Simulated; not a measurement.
PdPt2S6: competing structures

The calculation used DFT PBE, scalar-relativistic, plane waves, PAW. All cells share a 420 eV cutoff and Γ-centred k meshes spaced at most about 0.3 Å⁻¹ (2π included). No spin polarisation.

Formation energies are uncorrected and refer to the elements' standard structures at the same level.

All energies are static (0 K, no zero-point motion). The comparison covers the computed candidates alone. No dispersion correction is applied, so the spacing and binding between layers, chains or molecules are poorly described (R-3, P-31m, P-3m1), and this can change margins and order among such cells. Spin–orbit coupling, which can matter for Pt, is left out. Kohn–Sham gaps at this level usually fall short of measured ones. The reference form of S is held partly by dispersion forces, which this level lacks.

Invented guesses were relaxed alike, and ends that match in structure were merged. ΔE counts from the first row. Coordination counts S atoms around Pd and Pt (those within 1.25 times the shortest such distance or 1.15 times the sum of covalent radii). The ends were matched against large subsets of the Crystallography Open Database and the Materials Project, so a missing match doesn't prove that a structure is unreported.

```
#                               reached from  type and space group  atoms  Å³/atom  coordination  ΔE (meV/atom)  gap on mesh (eV)  in databases
1  Pd and Pt ordered on cadmium iodide sites         R-3 (No. 148)      9     23.7    Pd 6, Pt 6              0              1.24      no match
2  Pd and Pt ordered on cadmium iodide sites       P-31m (No. 162)      9     23.2    Pd 6, Pt 6              0              1.17      no match
3  Pd and Pt ordered on cadmium iodide sites       P-3m1 (No. 164)      9     23.3    Pd 6, Pt 6              0              1.06      no match
```

The first two are tied within the noise. The first: Space group R-3 (No. 148), trigonal, a = 6.183 Å, c = 19.355 Å. Around Pd lie 6 S at 2.40 Å; Pt has 6 S at 2.40 Å; S is surrounded by 2 Pt at 2.40 Å and 1 Pd at 2.40 Å. Its energy over the elements is −0.310 eV/atom. It lies below the elements, which doesn't yet make it stable against other compounds or structures. An observed structure of this formula, if there is one, may be missing.

```xyz
9
Lattice="3.0917 1.7850 6.4515 -3.0917 1.7850 6.4515 0.0000 -3.5700 6.4515" Properties=species:S:1:pos:R:3 pbc="T T T"
Pd    0.0000    0.0000    9.6773
Pt    0.0000    0.0000    3.2260
Pt    0.0000    0.0000   16.1286
S     1.0315   -1.7871    8.4452
S    -2.0634    0.0002    8.4452
S     1.0319    1.7869    8.4452
S    -1.0315    1.7871   10.9095
S    -1.0319   -1.7869   10.9095
S     2.0634   -0.0002   10.9095
```

The second: Space group P-31m (No. 162), trigonal, a = 6.185 Å, c = 6.317 Å. Pd is surrounded by 6 S at 2.40 Å; Pt has 6 S at 2.40 Å; around S lie 2 Pt at 2.40 Å and 1 Pd at 2.40 Å. Counting S atoms around Pd and Pt, the first and the second both have Pd 6, Pt 6. Shaken at random and relaxed again, row 1 came back. Shaken at random and relaxed again, row 2 came back. Shaken at random and relaxed again, row 3 came back. Cells without such a test can be saddle points.

```xyz
9
Lattice="6.1846 0.0000 0.0000 -3.0923 5.3560 0.0000 0.0000 0.0000 6.3169" Properties=species:S:1:pos:R:3 pbc="T T T"
Pd    0.0000    0.0000    0.0000
Pt    3.0923    1.7853    0.0000
Pt    0.0000    3.5707    0.0000
S    -1.0321    1.7877    1.2312
S     2.0602    3.5684    1.2312
S     2.0642    0.0000    1.2312
S     1.0321    1.7877    5.0857
S    -2.0602    3.5684    5.0857
S     4.1204    0.0000    5.0857
```
